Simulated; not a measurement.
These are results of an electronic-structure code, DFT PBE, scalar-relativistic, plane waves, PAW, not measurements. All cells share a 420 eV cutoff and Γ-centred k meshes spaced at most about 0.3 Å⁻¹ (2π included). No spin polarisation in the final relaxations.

These are static total energies at zero pressure. All come from trial cells, and lower structures may exist.

Question: These unrelaxed guesses for Cd2HgS3 are each relaxed within their symmetry. Order them by the energy at which they end, lowest first.
A.

```
CELL_PARAMETERS angstrom
4.09677 0.00000 0.00000
-2.04839 3.54791 0.00000
0.00000 0.00000 10.03501
ATOMIC_POSITIONS crystal
Cd 0.00000 0.00000 0.00000
Cd 0.66667 0.33333 0.33333
Hg 0.33333 0.66667 0.66667
S 0.00000 0.00000 0.75000
S 0.33333 0.66667 0.41667
S 0.66667 0.33333 0.08333
```

B.

```
CELL_PARAMETERS angstrom
3.62793 -2.09459 0.00000
3.62793 2.09459 0.00000
0.00000 0.00000 9.59720
ATOMIC_POSITIONS crystal
Cd 0.00000 0.71980 0.16667
Cd 0.28020 0.00000 0.83333
Hg 0.71980 0.28020 0.50000
S 0.48890 0.51110 0.00000
S 0.00000 0.48890 0.66667
S 0.51110 0.00000 0.33333
```

Answer: A (ends in P3m1, 0 meV/atom), B (ends in C2, 69 meV/atom).

Spin–orbit coupling, which can matter for Hg, is left out. With atoms moved at random, P3m1 came back. Other cells relaxed within their symmetry can be saddle points. Some structure types and database cells were kept out of the candidates from the start, so a known form may be missing.

Cost: of two of the runs behind this (PBE cell relaxation; inputs of 6 atoms), the shorter needed 3.3 min of wall time and the longer 5.6 min, on one thread of Arm Neoverse V1. Launch command: `dft run input.yaml --threads 1 --pin off --max-ram 2560MiB --backend cpu --events-out ev --progress --plain --runs-dir out`. The hosts were shared, and the program was a development build.
